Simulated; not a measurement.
Input and command of a calculation (plane waves; scalar-relativistic PAW potentials unless the input names others):

```yaml
crystal:
  lattice:
    - [-3.4321803355, 3.4321803355, 7.0057012741]
    - [3.4321803355, -3.4321803355, 7.0057012741]
    - [3.4321803355, 3.4321803355, -7.0057012741]
  atoms:
    - { symbol: Ba, position: [0.25, 0.75, 0.5] }
    - { symbol: Ba, position: [0.75, 0.25, 0.5] }
    - { symbol: Zn, position: [0.0, 0.0, 0.0] }
    - { symbol: Bi, position: [0.8146887594, 0.8146887594, 0.0] }
    - { symbol: Bi, position: [0.1853112406, 0.1853112406, 0.0] }
basis:
  ecutwfc: 420
kpoints:
  mp_grid: { grid: [6, 6, 6] }
hamiltonian:
  xc: lda+u
scf:
  occupations: { method: gaussian, width: 0.02 }
  max_iter: 75
output:
  forces: true
  eigenvalues: true
  stress: true
```

```bash
dft run input.yaml --threads 1 --pin off --max-ram 2560MiB --backend cpu --events-out ev --progress --plain --runs-dir out
```

**Question.** What is wrong with this input?

**Answer.** The program refuses it, because of an unknown functional (hamiltonian.xc: "pbe" → "lda+u"). With the sound run's settings it is accepted.

Abridged log:
```
Error: YAML parse error: error: line 17 column 7: hamiltonian.xc: unknown variant `lda+u`, expected one of `lda`, `lda-pw`, `pw92`, `pbe`, `pbesol`, `rpbe`, `revpbe`, `blyp`, `pbe0`, `revpbe0`, `b3lyp`, `b3lyp5`, `hse06`, `wpbeh`, `hiss`, `lc_wpbe`, `cam_b3lyp`, `hf`, `r2scan`, `r2scanh`, `r2scan0`, `r2scan50`
  --> <input>:17:7
   |
15 |   mp_grid: { grid: [6, 6, 6] }
16 | hamiltonian:
17 |   xc: lda+u
   |       ^ hamiltonian.xc: unknown variant `lda+u`, expected one of `lda`, `lda-pw`, `pw92`, `pbe`, `pbesol`, `rpbe`, `revpbe`, `blyp`, `pbe0`, `revpbe0`, `b3lyp`, `b3lyp5`, `hse06`, `wpbeh`, `hiss`, `lc_wpbe`, `cam_b3lyp`, `hf`, `r2scan`, `r2scanh`, `r2scan0`, `r2scan50`
18 | scf:
19 |   occupations: { method: gaussian, width: 0.02 }
   |
```